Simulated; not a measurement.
Input

```yaml
crystal:
  lattice:
    - [2.5537576109, 0.0, 0.0]
    - [-1.2768788055, 2.2116189662, 0.0]
    - [0.0, 0.0, 4.1702861787]
  atoms:
    - { symbol: Fe, position: [0.3333333333, 0.6666666667, 0.25], spin: 2.5 }
    - { symbol: Fe, position: [0.6666666667, 0.3333333333, 0.75], spin: -2.5 }
hamiltonian:
  xc: rpbe
  pseudopotentials:
    kind: paw
    paw:
      Fe: "pseudopotentials/Fe.paw"
basis:
  ecutwfc: 420
  fft_grid_basis: typed
kpoints:
  mp_grid: { grid: [14, 14, 8], shift: [0, 0, 0] }
magnetization:
  spin_polarized: true
scf:
  occupations: { method: fermi_dirac, width: 0.05 }
relax:
  max_steps: 60
  f_tol: 0.01
  cell: {}
```

and its output:

```
Engine: dft, aarch64-unknown-linux-gnu
Pseudopotentials: kind: paw
Pseudopotential: Fe, paw, valence charge 16, recommended cutoff 420 eV (normal) 
Functional definition: RPBE
  parameter kappa = 0.804
  parameter beta = 0.06672455060314922
  exchange = rpbe_x(kappa = kappa, mu = beta*pi^2/3)
  correlation = pbe_c(beta = beta)
Crystal: 2 atoms, lattice volume = 23.554 Å³
Basis set: ecut = 420 eV, 463 PW (Γ), exchange–correlation on 36×36×60 points (8 copies of the dense FFT grid, shifted against one another)
Bands: 23, of which v1, the nominal top of the filled ones, is band 16 counted from 1 (15 counted from 0)
Symmetry: 12 space group operations
Space group: P-6m2 (ITA 187), of the structure as read, at distance tolerance 2.9e-5 Å
Magnetic group: BNS 194.267 (UNI 1497), of the structure as read, at distance tolerance 2.9e-5 Å
k-points: 120 of 1568 (time reversal used)
Non-local potential: Fe, projectors of the file, l = 0: 3, l = 1: 2, l = 2: 3, l = 3: 1
PAW form: soft (Blöchl's): semilocal exchange-correlation on the pseudo side does not see the compensation charge
PAW frozen core: Fe, regenerated for the run's functional, and the local potential with it (the file was generated under x = pbe(κ = 0.804, μ = 0.2195149727645171), c = pbe(β = 0.06672455060314922))
PAW one-centre angular grid: Fe, 590 points (default); XC on 64 Gauss nodes
Initial density: superposition of atomic densities (chi_scale 0.1, normalization cell)
Starting moments: Σ|m| = 5 μB on 2 of 2 sites
Starting magnetic order: antiferromagnet; an inversion exchanges its spin sublattices: spin-degenerate at every k-point
Initial wavefunctions: pseudopotential atomic-orbital guess
Functional: x = rpbe, c = pbe(β = 0.06672455060314922)
SCF iter   1: F=—  HF=-8970.314000 eV  |F-HF|=—  |Δ(HF+E_count)|=         —  Δρ=6.67e-2 (↑6.67e-2 ↓6.67e-2)  dr2=2.69e0  dr2_m=4.43e-2  M=0.000 μB ∫|m|=4.502 μB  β_m=0.30  ethr=3.10e-3  ⟨swp⟩=4.6  Hψ=20883  notcnv=0  defer=16
Mixer restart at iter 1: flushing history
SCF iter   2: F=—  HF=-8969.397236 eV  |F-HF|=—  |Δ(HF+E_count)|=   9.17e-1  Δρ=2.42e-2 (↑2.42e-2 ↓2.42e-2)  dr2=3.43e-1  dr2_m=2.21e-2  M=0.000 μB ∫|m|=4.562 μB  β_m=0.37  ethr=3.10e-3  ⟨swp⟩=2.8  Hψ=10493  notcnv=0  defer=202
SCF iter   3: F=—  HF=-8969.661787 eV  |F-HF|=—  |Δ(HF+E_count)|=   2.65e-1  Δρ=8.48e-3 (↑8.48e-3 ↓8.48e-3)  dr2=1.18e-2  dr2_m=7.00e-3  M=-0.000 μB ∫|m|=4.541 μB  β_m=0.55  ethr=1.07e-3  ⟨swp⟩=2.0  Hψ=6872  notcnv=0  defer=202
SCF iter   4: F=—  HF=-8970.059151 eV  |F-HF|=—  |Δ(HF+E_count)|=         —  Δρ=1.93e-2 (↑1.93e-2 ↓1.93e-2)  dr2=1.31e-2  dr2_m=7.66e-2  M=-0.000 μB ∫|m|=4.202 μB  β_m=0.55  ethr=3.70e-5  ⟨swp⟩=3.0  Hψ=12102  notcnv=0  defer=154
...
SCF iter   1: F=—  HF=-8970.233665 eV  |F-HF|=—  |Δ(HF+E_count)|=         —  Δρ=1.30e-7 (↑1.30e-7 ↓1.30e-7)  dr2=1.56e-12  dr2_m=6.55e-15  M=0.000 μB ∫|m|=0.000 μB  β_m=0.65  ethr=5.13e-10  ⟨swp⟩=4.1  Hψ=40954  notcnv=0
SCF iter   2: F=—  HF=-8970.233665 eV  |F-HF|=—  |Δ(HF+E_count)|=  2.44e-10  Δρ=6.16e-8 (↑6.16e-8 ↓6.14e-8)  dr2=9.44e-13  dr2_m=2.81e-15  M=0.000 μB ∫|m|=0.000 μB  β_m=0.53  ethr=1.00e-12  ⟨swp⟩=2.1  Hψ=8538  notcnv=0
SCF iter   3: F=-8970.233665 eV  HF=-8970.233665 eV  |F-HF|=3.64e-12  |Δ(HF+E_count)|=  3.64e-12  Δρ=7.37e-8 (↑7.26e-8 ↓7.37e-8)  dr2=4.22e-12  dr2_m=2.21e-16  M=0.000 μB ∫|m|=0.000 μB  ethr=1.00e-12  ⟨swp⟩=3.8  Hψ=21398  notcnv=0
the starting moments were not kept: the SCF closed with an absolute magnetisation of 1.3e-6 μB, where they sum to 5 μB in size (2 sites). That is at most 0.1 of that sum. Measured as dr2_m measures the in/out step, that magnetisation stands 1.5e-12 eV from none, at or under the dr2_threshold of 2.0e-11 eV: it is no larger than a step whose dr2_m would equal this threshold.
SCF 11 converged in 3 iterations: F = -8970.233665 eV  dr2 = 4.22e-12
relax step  11: F+E_penalty+E_count = -8970.23366475 eV  Δ(F+E_penalty+E_count) = -1.348e-6 eV  max|allowed force component| = 1.850e-17 eV/Å  Δτ_max = 0.0000 Å  P = -0.011 GPa  Ω = 20.837 Å³  stress off target by 1.12e-2 GPa  SCF on the basis re-selected at this cell (its energy is not comparable with the rows above)  (3 SCF iters)
basis re-selected at this cell: Δ(F+E_penalty+E_count) = -1.348e-6 eV, ΔP = +0.001 GPa vs the last step (what re-selecting the basis moved, of the pressure what is left beyond the Pulay correction that the steps carried, after the strain that the cell walked since its last selection, with what the two solves' SCF thresholds leave and, on support functions, any second-order correction that the steps lacked; it is no measure of the basis error at this ecutwfc). This SCF's stress stands 1.12e-2 GPa from its target on what of the cell is left free (relax.cell.stress_tol is 5.00e-2 GPa) and its largest allowed force component is 1.85e-17 eV/Å (relax.f_tol is 1.00e-2 eV/Å): within both
SCF converged after 3 iterations
Magnetization: 0.0000 μB (16.0000 up, 16.0000 down)
Absolute magnetization: 0.0000 μB (∫|ρ↑−ρ↓|, with the PAW one-centre terms)
Spin contamination: 0.0000 ħ² per cell (⟨S²⟩ above its minimum at these occupations)
Per-site moments (μB) at R_I (Å): [(6.727146311584653e-7, 1.000392937848103), (-6.673999762210899e-7, 1.000392937848103)]
Free energy (F): -8970.233665 eV
Harris-Foulkes:  -8970.233665 eV  (|F-HF|=3.64e-12)
Internal energy: -8970.210382 eV  (E = F + TS)
E sigma→0 (E₀):  -8970.222024 eV
Entropy (-TS):   -0.023282 eV (-11.641 meV/atom)
Fermi energy:    20.655156 eV
--- Per-component energies (eV) ---
  E_band       = -366.823447
  E_kinetic    = 708.460589
  E_local      = -3904.884767  (includes V_loc(G=0)·N_el)
  E_nonlocal   = 425.146039
  E_hartree    = 1650.212476
  E_xc         = -238.700679
  E_vxc        = -307.228973  (∫ρ·V_xc dr)
  E_paw        = -2736.495471  (= ΣΔE_a)
  E_vpaw       = -588.743145  (= ΣTr[D̂ρ^β])
  E_aug_tail   = 0.001938  (compensation charges beyond the density's cutoff)
  E_ewald      = -4873.854269
  E_core_change = -0.096238  (= ΣΔE_core)
  E_smearing   = -0.023282  (= −TS)
  E_closure    = -0.000000  (closes the sum)
  Σ components = -8970.233665   (vs F -8970.233665, Δ=0.00e0)
--- Forces (eV/Å), atoms counted from 1 ---
  atom   1  Fe    -0.00000000     0.00000000     0.00000000
  atom   2  Fe     0.00000000    -0.00000000     0.00000000
  max |Σ_I F_I| component: 0.00e0 eV/Å
--- Stress (GPa, compression-positive) ---
       -0.011199       0.000000       0.000000
        0.000000      -0.011199       0.000000
        0.000000       0.000000      -0.010779
  P = ⅓ Tr σ = -0.0111 GPa (-0.111 kbar)
--- Relaxed structure (9 steps of the walk, 8 accepted, 2 SCFs on fresh bases) ---
  F+E_penalty+E_count = -8970.23366475 eV   max|allowed force component| = 1.850e-17 eV/Å   (the final SCF, on the basis selected at the relaxed cell)
  cell:  # Å, volume = 20.8373 Å³
    - [2.4788196633871946, 2.802046784750146e-11, 0.0]
    - [-1.2394098317178635, 2.146720799879691, 0.0]
    - [0.0, 0.0, 3.9158082099373432]
  atoms:
    - { symbol: Fe, position: [0.33333333333333337, 0.6666666666666667, 0.25] }
    - { symbol: Fe, position: [0.6666666666666667, 0.3333333333333333, 0.75] }
```

Timing: the RPBE relaxation behind this (2 atoms in its input) took 2.2 min of wall time on 2 threads (processor not recorded). The program was a development build.
